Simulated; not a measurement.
Level of theory: DFT PBE, scalar-relativistic, plane waves, PAW. Settings: cutoff 420 eV, Γ-centred meshes spaced at most about 0.3 Å⁻¹, and about 0.25 Å⁻¹ or finer for metals (2π included), Gaussian smearing. No spin polarisation.

Each guess is relaxed in cell and atoms at zero pressure, on a coarse mesh first where it starts far from rest and then on a converged one. The steps can't lower the symmetry of the start, but it can rise. Energies are static (0 K, no zero-point motion).

Two unrelaxed guesses for Cd2Se3:

A.

```cif
data_structure
_symmetry_space_group_name_H-M 'P-3m1'
_symmetry_Int_Tables_number 164
_cell_length_a 4.3697
_cell_length_b 4.3697
_cell_length_c 6.9229
_cell_angle_alpha 90.000
_cell_angle_beta 90.000
_cell_angle_gamma 120.000
_cell_volume 114.48
loop_
_atom_site_label
_atom_site_type_symbol
_atom_site_symmetry_multiplicity
_atom_site_Wyckoff_symbol
_atom_site_fract_x
_atom_site_fract_y
_atom_site_fract_z
_atom_site_occupancy
Cd1 Cd 2 d 0.66667 0.33333 0.75087 1
Se1 Se 2 d 0.66667 0.33333 0.35402 1
Se2 Se 1 a 0.00000 0.00000 0.00000 1
```

B.

```cif
data_structure
_symmetry_space_group_name_H-M 'Pm-3m'
_symmetry_Int_Tables_number 221
_cell_length_a 5.1168
_cell_length_b 5.1168
_cell_length_c 5.1168
_cell_angle_alpha 90.000
_cell_angle_beta 90.000
_cell_angle_gamma 90.000
_cell_volume 133.97
loop_
_atom_site_label
_atom_site_type_symbol
_atom_site_symmetry_multiplicity
_atom_site_Wyckoff_symbol
_atom_site_fract_x
_atom_site_fract_y
_atom_site_fract_z
_atom_site_occupancy
Cd1 Cd 1 a 0.00000 0.00000 0.00000 1
Cd2 Cd 1 b 0.50000 0.50000 0.50000 1
Se1 Se 3 c 0.00000 0.50000 0.50000 1
```

Problem. Which guess leads to the lower structure, and by how much?

Solution. A ends lower, by 0.62 eV/atom. A: P-3m1 at 22.9 Å³/atom → P-3m1 at 24.3 Å³/atom; B: Pm-3m at 26.8 Å³/atom → Pm-3m at 28.7 Å³/atom. Counting Se atoms around Cd (those within 1.25 times the shortest such distance or 1.15 times the sum of covalent radii, 1.27 where that leaves under three; the shortest distance is added where it exceeds 1.18 times the sum of covalent radii; a slash parts the counts of unlike sites), the end of A has Cd 6 and the end of B has Cd 6/12 from 3.7 Å. End of A. Conventional cell: a = 4.003 Å, c = 8.750 Å. Cd is surrounded by 6 Se at 2.75–2.88 Å; Se on a site of symmetry 3m has 3 Cd at 2.75 Å; Se on a site of symmetry -3m has 6 Cd at 2.88 Å. End of B. Conventional cell: a = 5.233 Å. Around Cd on its first site lie 12 Se at 3.70 Å (long against covalent radii, as for large ions); around Cd on its second site lie 6 Se at 2.62 Å; Se has 2 Cd at 2.62 Å, 4 Cd at 3.70 Å and 8 Se at 3.70 Å.

Ends held by symmetry can be saddle points. Neither end is the lowest form computed: that has space group R-3m (No. 166) and lies 177 meV/atom below the better end. No dispersion correction is applied, so the spacing and binding between layers, chains or molecules are poorly described (P-3m1), and this can change margins and order among such cells. Some structure types and database cells were kept out of the candidates from the start, so a known form may be missing.
